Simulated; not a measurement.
A crystal relaxed with r2SCAN in a PAW code has space group R3m:H (No. 160) and a = 3.865 Å, c = 37.861 Å.

```
atom  site       x       y       z
  Xx    3a  0.6667  0.3333  0.3332
  Xx    3a  0.6667  0.3333  0.0835
  Ga    3a  0.3333  0.6667  0.1668
  Ga    3a  0.0000  0.0000  0.2498
   P    3a  0.6667  0.3333  0.0208
   P    3a  0.3333  0.6667  0.1043
   P    3a  0.0000  0.0000  0.1875
   P    3a  0.6667  0.3333  0.2707
```

With r2SCAN the valence top lies at Γ and the conduction bottom at F, 1.83 eV higher; the smallest vertical gap, at Γ, is 2.37 eV. HSE06 gives an indirect gap of 2.21 eV, from Γ to F; the least direct gap is 2.86 eV at Γ. PBE gives an indirect gap of 1.54 eV, from Γ to F; the least direct gap is 1.98 eV at Γ. Meshes: r2SCAN 8×8×8, HSE06 4×4×4, PBE 8×8×8.

Question: Which element is Xx?
A. Tl
B. Al
C. In
D. B

Answer: B. Xx is Al: an ordered 8-atom cell of AlGaP2 on the zincblende lattice (R3m). Around Al lie 4 P at 2.37 Å; around Ga lie 4 P at 2.36–2.37 Å; around P lie 4 Al at 2.37 Å; around P lie 3 Al at 2.37 Å and 1 Ga at 2.37 Å; around P lie 4 Ga at 2.36 Å; around P lie 3 Ga at 2.37 Å and 1 Al at 2.37 Å.

Values at 0 K without nuclear motion; spin polarisation is off, and the phase may be a hypothetical one.

Time and hardware: 6 timed runs behind this (inputs of 8 atoms) needed 19 s to 3.1 min of wall time each (median 76 s), on 4 threads of Arm Neoverse V2. Of these: PBE band structure, 19 s; r2SCAN single point, 22 s; r2SCAN relaxation, 74 s; PBE relaxation, 78 s; HSE06 single point, 2.8 min. This isn't a like-for-like benchmark. The hosts were shared, so the times are rough. The program was a development build.
